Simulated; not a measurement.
Method: DFT PBE, scalar-relativistic, plane waves, PAW. All cells share a 420 eV cutoff and Γ-centred k meshes spaced at most about 0.3 Å⁻¹ (2π included). No spin polarisation in the final relaxations.

All energies are static (0 K, no zero-point motion). All come from trial cells, and lower structures may exist.

Question: Order these relaxed structures of BeH2 by energy, lowest first, with the energy over the lowest of them.
1.

```
Be H
1.0
    -2.48606    2.48606    4.76623
     2.48606   -2.48606    4.76623
     2.48606    2.48606   -4.76623
Be H
4 8
Direct
  0.37500 0.98475 0.10975
  0.73475 0.12500 0.10975
  0.01525 0.62500 0.89025
  0.87500 0.26525 0.89025
  0.45309 0.95309 0.90618
  0.29691 0.70309 0.00000
  0.12244 0.12244 0.00000
  0.62755 0.12756 0.50000
  0.87755 0.87755 0.00000
  0.87245 0.37245 0.50000
  0.70309 0.29691 0.00000
  0.04691 0.54691 0.09382
```

2.

```
Be H
1.0
     3.23845   -3.14492    0.00000
     3.23845    3.14492    0.00000
    -3.23409    0.00000    4.72578
Be H
4 8
Cartesian
  2.1746 -0.3574 3.5222
  1.0682 -0.3574 1.2036
  5.0504 0.3251 1.1892
  -1.8075 0.3251 3.5366
  1.6214 0.2501 2.3629
  1.3150 -0.2621 4.6882
  3.2715 0.5906 3.5829
  -0.8008 1.3885 3.3979
  -0.0287 0.5906 1.1429
  4.0436 1.3885 1.3278
  1.9278 -0.2621 0.0376
  1.6214 2.6257 2.3629
```

Answer: 2 (0 meV/atom), 1 (26 meV/atom). Forms: 2 C2; 1 I4_122. Counting H atoms around Be (those within 1.25 times the shortest such distance or 1.15 times the sum of covalent radii): cell 2 has Be 4; cell 1 has Be 4.

With hydrogen, zero-point motion can shift such differences by 10 meV/atom or more. Cells relaxed within their symmetry can be saddle points. The C2 cell of BeH2 came from shaking the I4_122 one. The part of the Crystallography Open Database at hand lists BeH2 in space group No. 72, which no cell shown has. Some candidate types were left out of the draw beforehand, so a known form may be missing.

Timing: of two of the runs behind this (PBE cell relaxation; inputs of 12 atoms), the shorter needed 3.1 s of wall time and the longer 12 s, on 4 threads of Arm Neoverse V2. Launch command: `dft run input.yaml --threads 4 --pin off --max-ram 8192MiB --backend cpu --events-out ev --progress --plain --runs-dir out`. The hosts were shared with other jobs. The program was a development build.
